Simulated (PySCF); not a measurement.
FH, 2 atoms in the cell. The cell holds a molecule in a box, 2 atoms: a = 10.000 Å, b = 10.000 Å, c = 10.000 Å, α = 90.00°, β = 90.00°, γ = 90.00°.  The cell isn't the ideal one: atoms moved at random, drawn with an rms of 0.05 Å.

```yaml
Program: PySCF 2.14.0
Task: CCSD(T) correlation energy
Functional: HF
Potentials_or_basis: def2-svp (all-electron)
k_mesh: 1 × 1 × 1
Occupations: fixed
Spin: no spin polarisation
Exponents_discarded_below_exp_to_discard: 0 1/bohr^2
Frozen_core_bands: 1
conv_tol: 1e-08 Ha
max_cycle: 60
exxdiv: ewald
Relativity: none
Coulomb_method: Gaussian density fitting (GDF)
Three-centre_integrals: read from an earlier run's file
```

Potentials or basis: def2-svp (all-electron).

Run with:

```sh
$ OMP_NUM_THREADS=2 python -u run.py > log
```

Hardware: 2 threads of Intel(R) Xeon(R) Processor @ 2.70GHz, with other jobs on the host.

Question: Estimate the wall time of this run.

Answer: Wall time 2.9 s on 2 threads of Intel(R) Xeon(R) Processor @ 2.70GHz (shared host), peak memory 0.25 GiB. Counts: scf iterations 8, basis 19, k points 1.
